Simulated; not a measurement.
The calculation used an electronic-structure code, DFT PBE, scalar-relativistic, plane waves, PAW. Settings: cutoff 420 eV, Γ-centred meshes spaced at most about 0.3 Å⁻¹, and about 0.25 Å⁻¹ or finer for metals (2π included), Gaussian smearing. No spin polarisation.

Temperature and zero-point effects are left out.

Compare these two cells of Li3Lu, each relaxed at this level.

A.

```cif
data_structure
_symmetry_space_group_name_H-M 'P4/mmm'
_symmetry_Int_Tables_number 123
_cell_length_a 4.0811
_cell_length_b 4.0811
_cell_length_c 5.8834
_cell_angle_alpha 90.000
_cell_angle_beta 90.000
_cell_angle_gamma 90.000
_cell_volume 97.99
loop_
_atom_site_label
_atom_site_type_symbol
_atom_site_symmetry_multiplicity
_atom_site_Wyckoff_symbol
_atom_site_fract_x
_atom_site_fract_y
_atom_site_fract_z
_atom_site_occupancy
Li1 Li 1 d 0.50000 0.50000 0.50000 1
Li2 Li 1 a 0.00000 0.00000 0.00000 1
Li3 Li 1 b 0.00000 0.00000 0.50000 1
Lu1 Lu 1 c 0.50000 0.50000 0.00000 1
```

B.

```cif
data_structure
_symmetry_space_group_name_H-M 'Fm-3m'
_symmetry_Int_Tables_number 225
_cell_length_a 7.1062
_cell_length_b 7.1062
_cell_length_c 7.1062
_cell_angle_alpha 90.000
_cell_angle_beta 90.000
_cell_angle_gamma 90.000
_cell_volume 358.85
loop_
_atom_site_label
_atom_site_type_symbol
_atom_site_symmetry_multiplicity
_atom_site_Wyckoff_symbol
_atom_site_fract_x
_atom_site_fract_y
_atom_site_fract_z
_atom_site_occupancy
Li1 Li 4 b 0.50000 0.00000 0.00000 1
Li2 Li 8 c 0.25000 0.75000 0.75000 1
Lu1 Lu 4 a 0.00000 0.00000 0.00000 1
```

Question: Which form is favoured at zero pressure, and by what margin per atom?

Answer: B is lower, by 221 meV/atom. A has space group P4/mmm (No. 123), 24.5 Å³/atom and no gap on its mesh; B has the BiF3 (D0_3) type, space group Fm-3m (No. 225), 22.4 Å³/atom and no gap. Counting all near atoms (those within 1.25 times the shortest distance at each site; a plus sign parts nearer from farther groups), A has Li 6, Lu 6 and B has Li 8+6, Lu 8+6. The denser one is the lower, and pressure would at first widen the difference. Even the lower one lies +0.24 eV/atom against the reference forms of the elements (uncorrected), so neither is stable at this level. Both come from invented guesses.

Cells relaxed within their symmetry can be saddle points.
